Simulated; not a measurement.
**Formation energy of AcN in the PtS-type structure**

The computed numbers are results of PBEsol, scalar-relativistic (no spin polarisation) in a plane-wave PAW code at 600 eV, 8×8×6 k-mesh, Gaussian smearing of 0.05 eV. The datasets are the program's generated set soft_2.

The start was a prototype's sites filled with these elements, not a measured cell.

Symmetry: P4_2/mmc, No. 131, tetragonal system. The conventional cell has a = 3.817 Å, b = 3.817 Å, c = 6.628 Å, α = 90.00°, β = 90.00°, γ = 90.00°. Ac (site symmetry mmm) is surrounded by 4 N at 2.53 Å. N (site symmetry -4m2) has 4 Ac at 2.53 Å as nearest neighbours. (Shells end 15 % past the nearest neighbour.)

The elements were computed in their standard states (gases as isolated molecules) with the same datasets, cutoff and functional (metals past bismuth relaxed, though not below 94.5 % of their measured volumes, the rest of the way estimated from pressure and bulk modulus). Absolute energies hang on the potentials; compare differences alone.

Energy of the relaxed cell (4 atoms, smearing extrapolated to zero): -32476.090 eV. Elements, in eV/atom: Ac -15858.377, N -378.478.

Problem. What is the formation energy?

Solution. [-32476.090 − (2 × -15858.377 + 2 × -378.478)] / 4 = -0.59 eV/atom, or -57 kJ per mole of atoms.

The value is for 0 K, without zero-point energy and without any correction for the binding of gas molecules. The functional's error in the binding of N₂ enters directly. A negative value shows stability against the elements alone, not against other compounds or structures.

Formal charges Ac³⁺, N³⁻ balance and leave closed shells on every ion, yet the run finds no gap: the anions' valence bands overlap the cations' empty bands by 0.8 eV on the mesh. Semilocal functionals make gaps too small, by up to about 1 eV in such compounds, so the real crystal may have a narrow gap or be a semimetal.

These numbers lack spin–orbit coupling.

Wall time of the runs with 4 atoms in the input, where recorded: PBEsol fixed-volume relaxation (4 runs), 19 to 21 s each; PBEsol single point, 23 s. They ran on 4 threads (processor not recorded). Launch command: `dft run input.yaml --threads 4 --pin off --max-ram 4096MiB --backend cpu --events-out ev --progress --plain --runs-dir out`. This isn't a like-for-like benchmark. The program was a development build.
